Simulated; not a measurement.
A trial cell of ScTl2PtN3, before relaxation:

```
Sc Tl Pt N
1.0
     3.30000    0.00000    0.00000
    -1.65000    2.85788    0.00000
     0.00000    0.00000   13.15000
Sc Tl Pt N
1 2 1 3
Direct
  0.00000 0.00000 0.41000
  0.33333 0.66667 0.82000
  0.66667 0.33333 0.18000
  0.33333 0.66667 0.59000
  0.33333 0.66667 0.32000
  0.66667 0.33333 0.50000
  0.00000 0.00000 0.68000
```

All numbers below come from an electronic-structure code, DFT PBE, scalar-relativistic, plane waves, PAW. Cutoff 420 eV, Gaussian smearing, Γ-centred meshes. Cell and atoms relax first on a coarse mesh, the cell is then made exact in the group found at 0.06 to 0.08 Å, and last on a converged mesh; the steps can't lower the symmetry of their start. No spin polarisation.

A guess keeps its type if space group and coordination stay and the shape of the cell changes little (axis ratios within about 15 %, angles within 6°); the volume may change.

Problem. Will the relaxed cell still be of the starting type?

Solution. It keeps its type. The symmetry stays P3m1 (No. 156). The volume per atom shrinks by 10.1 %, from 17.7 to 15.9 Å³. The shortest distance goes from 2.24 Å (Pt–N and Sc–N) to 2.13 Å (Pt–N). The ratio c/a of the conventional cell changes by a factor of 0.90. Counting neighbours within 15 % of an atom's shortest distance, the start has N 3/6, Pt 6, Sc 6, Tl 3/4 and the end N 3/6, Pt 6, Sc 6, Tl 3/4.

The last run used a 12×12×4 mesh (in the run's order of axes) for its 7-atom cell and Gaussian smearing of 0.01 eV. Weakly bound directions are ill-defined at this level, which has no dispersion term. These runs have no spin–orbit coupling, which can matter for Pt and Tl. A later test with randomly moved atoms led to a structure 8 meV/atom lower, so this end is a saddle point or a shallow minimum.

In counts of neighbours, a slash parts the counts of unlike sites.

Of two of the runs behind this (PBE cell relaxation; inputs of 7 atoms), the shorter took 17 s of wall time and the longer 2.7 min, on one thread of Intel Xeon 6975P-C (Granite Rapids). Launch command: `dft run input.yaml --threads 1 --pin off --max-ram 2560MiB --backend cpu --events-out ev --progress --plain --runs-dir out`. The hosts were shared, and the program was a development build.
